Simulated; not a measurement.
Level of theory: DFT PBE, scalar-relativistic, plane waves, PAW. Each cell gets a short relaxation within its symmetry: 420 eV, a coarse mesh through Γ, smearing of 0.2 eV, at most 16 steps to 0.08 eV/Å and 0.8 GPa. No spin polarisation. Energies are free energies per atom, good to about 0.1 eV/atom between metallic cells, end volumes are rough, and groups of ends are read at 0.1 Å.

Two trial cells of TaBi₂O₂, not yet relaxed:

A.

```
Ta Bi O
1.0
     3.67582    0.00000    0.00000
    -1.83791    3.18336    0.00000
     0.00000    0.00000    8.97525
Ta Bi O
1 2 2
Direct
  0.00000 0.00000 0.50000
  0.33333 0.66667 0.84441
  0.66667 0.33333 0.15559
  0.33333 0.66667 0.34534
  0.66667 0.33333 0.65466
```

B.

```
Ta Bi O
1.0
     3.30000    0.00000    0.00000
    -1.65000    2.85788    0.00000
     0.00000    0.00000    9.80000
Ta Bi O
1 2 2
Cartesian
  0.0000 0.0000 0.0000
  1.6500 0.9526 3.4300
  0.0000 1.9053 6.3700
  0.0000 1.9053 0.9800
  1.6500 0.9526 8.8200
```

Question: Which is lower as given, and which after relaxing?

Answer: As given, B is lower by 0.87 eV/atom. Relaxed, both reach the same group and a like arrangement, but the cells still differ (a = 3.393 Å, c = 10.399 Å against a = 3.366 Å, c = 10.883 Å), so at the screen's loose tolerances they are two strained forms of one type, 0.01 eV/atom apart, too close to order. A goes from P-3m1 at 21.0 Å³/atom to P-3m1 at 20.7 Å³/atom and gains 0.97 eV/atom. B goes from P-3m1 at 18.5 Å³/atom to P-3m1 at 21.4 Å³/atom and gains 0.11 eV/atom. The closest pair in A goes from Ta–O at 2.54 Å to Ta–O at 2.10 Å. The closest pair in B goes from Ta–O at 2.14 Å to Ta–O at 2.10 Å. At the end, in A: Ta has 6 O at 2.10 Å; Bi is surrounded by 9 Bi at 3.32–3.39 Å and 3 O at 3.67 Å; O is surrounded by 3 Ta at 2.10 Å, 3 O at 2.47 Å, 6 O at 3.39 Å and 3 Bi at 3.67 Å.

No dispersion correction is applied, so the spacing and binding between layers, chains or molecules are poorly described (P-3m1 at 20.7 Å³/atom, P-3m1 at 21.4 Å³/atom), and this can change margins and order among such cells. Spin–orbit coupling, which can matter for Bi and Ta, is left out.

Of two of the runs behind this (PBE cell relaxation; inputs of 5 atoms), the shorter took 52 s of wall time and the longer 56 s, on one thread of Intel Xeon at 2.5 GHz (Skylake/Cascade Lake). Launch command: `dft run input.yaml --threads 1 --pin off --max-ram 2560MiB --backend cpu --events-out ev --progress --plain --runs-dir out`. The hosts were shared, and the program was a development build.
